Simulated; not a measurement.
Settings compared: EuF₂

Launch command:

```bash
dft run input.yaml --threads 1 --pin off --max-ram 2560MiB --backend cpu --events-out ev --progress --plain --runs-dir out
```

Input:

```yaml
crystal:
  lattice:
    - [0.0, 3.0012249, 3.0012249]
    - [3.0012249, 0.0, 3.0012249]
    - [3.0012249, 3.0012249, 0.0]
  atoms:
    - { symbol: Eu, position: [0.0, 0.0, 0.0], spin: 6.8 }
    - { symbol: F, position: [0.25, 0.25, 0.25] }
    - { symbol: F, position: [0.75, 0.75, 0.75] }
kpoints:
  mp_grid: { grid: [5, 5, 5], shift: [0, 0, 0] }
magnetization:
  spin_polarized: true
scf:
  occupations: { method: fermi_dirac }
hamiltonian:
  pseudopotentials: { kind: paw }
  xc: r2scan
basis:
  ecutwfc: 500
output:
  forces: true
  stress: true
  eigenvalues: true
```

Origin of the cell: a known structure type with other elements, at an estimated volume, so it need not be a known compound.

The smearing width isn't typed, so it takes its default of 0.1 eV.

Output of this run (shortened):

```
Pseudopotentials: kind: paw
Pseudopotential: Eu, paw, valence charge 17, recommended cutoff 500 eV (meta_gga), Eu.paw
Pseudopotential: F, paw, valence charge 7, recommended cutoff 500 eV (meta_gga), F.paw
Functional definition: r2SCAN
  exchange = r2scan_x(k0 = k0, k1 = k1, a1 = a1)
  correlation = r2scan_c
Crystal: 3 atoms, lattice volume = 54.066 Å³
Basis set: ecut = 500 eV, 1363 PW (Γ), exchange–correlation on 128×128×128 points (64 copies of the dense FFT grid, shifted against one another)
Bands: 23, of which v1, the nominal top of the filled ones, is band 16 counted from 1 (15 counted from 0)
Symmetry: 48 space group operations
Space group: Fm-3m (ITA 225), of the structure as read, at distance tolerance 3.8e-5 Å
[… 9 lines left out …]
Initial density: superposition of atomic densities (chi_scale 0.1, normalization cell)
Starting moments: Σ|m| = 6.8 μB on 1 of 3 sites
Functional: x = r2scan, c = r2scan; τ floored in thin density (d = 2e-4 eV/Å³)
SCF iter   1: F=—  HF=-10405.495406 eV  Δρ=7.24e-2  dr2=5.31e0  dr2_τ=8.14e-2  dr2_m=6.61e-1  M=6.906 μB ∫|m|=6.926 μB
SCF iter   2: F=—  HF=-10404.848625 eV  Δρ=2.85e-2  dr2=1.84e0  dr2_τ=2.19e-2  dr2_m=4.21e-3  M=6.973 μB ∫|m|=6.980 μB  defer=15  κ⁻¹=1.0e0(r=1)
SCF iter   3: F=—  HF=-10405.192690 eV  Δρ=1.58e-2  dr2=4.91e-1  dr2_τ=5.66e-3  dr2_m=1.31e-3  M=6.984 μB ∫|m|=7.000 μB  defer=15  κ⁻¹=1.1e-1(r=2)
SCF iter   4: F=—  HF=-10405.550238 eV  Δρ=1.50e-2  dr2=3.07e-1  dr2_τ=4.84e-3  dr2_m=2.76e-3  M=6.984 μB ∫|m|=7.024 μB  defer=15  κ⁻¹=9.6e-3(r=3)
SCF iter   5: F=—  HF=-10405.790248 eV  Δρ=1.08e-2  dr2=2.34e-1  dr2_τ=2.53e-3  dr2_m=8.07e-4  M=6.985 μB ∫|m|=7.041 μB  defer=15  κ⁻¹=2.2e-3(r=4)
[… 8 lines left out …]
SCF iter  14: F=—  HF=-10406.103194 eV  Δρ=6.23e-5  dr2=2.57e-6  dr2_τ=2.78e-7  dr2_m=1.45e-8  M=6.995 μB ∫|m|=7.066 μB  defer=11  κ⁻¹=9.8e-6(r=8)
SCF iter  15: F=—  HF=-10406.103223 eV  Δρ=2.08e-5  dr2=4.37e-7  dr2_τ=1.09e-8  dr2_m=5.64e-8  M=6.995 μB ∫|m|=7.065 μB  defer=11  κ⁻¹=3.0e-6(r=8)
SCF iter  16: F=—  HF=-10406.103223 eV  Δρ=3.25e-5  dr2=4.73e-7  dr2_τ=3.19e-9  dr2_m=1.14e-7  M=6.995 μB ∫|m|=7.065 μB  defer=11  κ⁻¹=1.1e-5(r=8)
SCF iter  17: F=—  HF=-10406.103223 eV  Δρ=1.05e-5  dr2=7.39e-8  dr2_τ=1.48e-9  dr2_m=7.77e-9  M=6.995 μB ∫|m|=7.065 μB  defer=11  κ⁻¹=1.8e-6(r=8)
SCF iter  18: F=-10406.103223 eV  HF=-10406.103223 eV  Δρ=5.18e-6  dr2=1.86e-8  dr2_τ=3.88e-10  dr2_m=1.75e-9  M=6.995 μB ∫|m|=7.065 μB
SCF 1 converged in 18 iterations: F = -10406.103223 eV  dr2 = 1.86e-8
this state was not tested for a lower state beside it, because the mixer in use, unlike msr1, does not test its closes by its own steps (another_mixer; see scf.mixing.algorithm and scf.lower_state_search)
SCF converged after 18 iterations
Magnetization: 6.9947 μB (18.9973 up, 12.0027 down)
Absolute magnetization: 7.0654 μB (∫|ρ↑−ρ↓|, with the PAW one-centre terms)
Spin contamination: 0.0090 ħ² per cell (⟨S²⟩ above its minimum at these occupations)
Per-site moments (μB) at R_I (Å): [(6.817039, 1.072144), (-0.008823, 1.072144), (-0.008823, 1.072144)]
Free energy (F): -10406.103223 eV
Harris-Foulkes:  -10406.103223 eV  (|F-HF|=5.13e-9)
Internal energy: -10406.093864 eV  (E = F + TS)
E sigma→0 (E₀):  -10406.098544 eV
Entropy (-TS):   -0.009359 eV (-3.120 meV/atom)
Fermi energy:    10.386553 eV
--- Per-component energies (eV) ---
  E_band       = -91.960451
  E_kinetic    = 762.237866
  E_local      = -3183.216743  (includes V_loc(G=0)·N_el)
  E_nonlocal   = 630.041631
  E_hartree    = 1246.465768
  E_xc         = -328.176131
  E_vxc        = -456.421050  (∫ρ·V_xc dr)
  E_paw        = -6819.413093  (= ΣΔE_a)
  E_vpaw       = -367.974497  (= ΣTr[D̂ρ^β])
  E_aug_tail   = 0.002156  (compensation charges beyond the density's cutoff)
  E_vtau       = 30.443757  (kinetic-family band-sum trace: ∫τ·v_τ [+ j·A + Jᵃ·Aᵃ] dr)
  E_ewald      = -2714.253278
  E_core_change = 0.217960  (= ΣΔE_core)
[… 2 lines left out …]
  Σ components = -10406.103223   (vs F -10406.103223, Δ=0.00e0)
--- Forces (eV/Å), atoms counted from 1 ---
  atom   1  Eu    -0.000000    -0.000000    -0.000000
  atom   2  F     -0.000000    -0.000000     0.000000
  atom   3  F     -0.000000     0.000000    -0.000000
  max |Σ_I F_I| component: 2.31e-17 eV/Å
--- Stress (GPa, compression-positive) ---
       -6.046495      -0.000000       0.000000
        0.000000      -6.046495      -0.000000
        0.000000      -0.000000      -6.046495
  P = ⅓ Tr σ = -6.0465 GPa (-60.465 kbar)
```

The same input was run again with these changes:

1. `scf.occupations.width` default → 0.001; `accuracy` default → medium
2. `kpoints.mp_grid.grid` [5, 5, 5] → [2, 2, 2]; `accuracy` default → medium
3. `scf.occupations.method` fermi_dirac → methfessel_paxton; `scf.occupations.width` default → 0.025; `scf.mixing.preconditioner` default → ldos
4. `kpoints.mp_grid.grid` [5, 5, 5] → [6, 6, 6]; `scf.eigensolver.kind` default → davidson; `basis.precision` default → f64; `hamiltonian.xc` r2scan → revpbe

```csv
run,end,SCF iterations,P (GPa),max force component (eV/Å),moment (μB),ΔE(σ→0) (meV/atom)
base,converged,18,-6.05,0.000,6.99,0
1,converged,16,-6.05,0.000,7.00,0.24
2,converged,17,-5.57,0.000,7.00,14.58
3,converged,16,-6.05,0.000,7.00,0.29
4,converged,13,-0.97,0.000,6.99,–
```

Energies are compared only where functional, datasets, charge and starting cell are the same.

Not properties of the system: run 2 (too coarse or loose: `kpoints.mp_grid.grid` = [2, 2, 2]).

Caveats of the base run: f shells without a U or exact exchange are poorly placed; no spin-orbit coupling, though heavy elements are present; one start, so the magnetic state may not be the lowest; the k mesh is coarse if the cell is a metal.

Run 4: forces of this functional can be a tenth off on datasets made under PBE.

The base run took 8.6 s on 1 thread of Arm Neoverse V2, with other jobs on the host, peak memory 0.46 GiB, from the program's own first density.
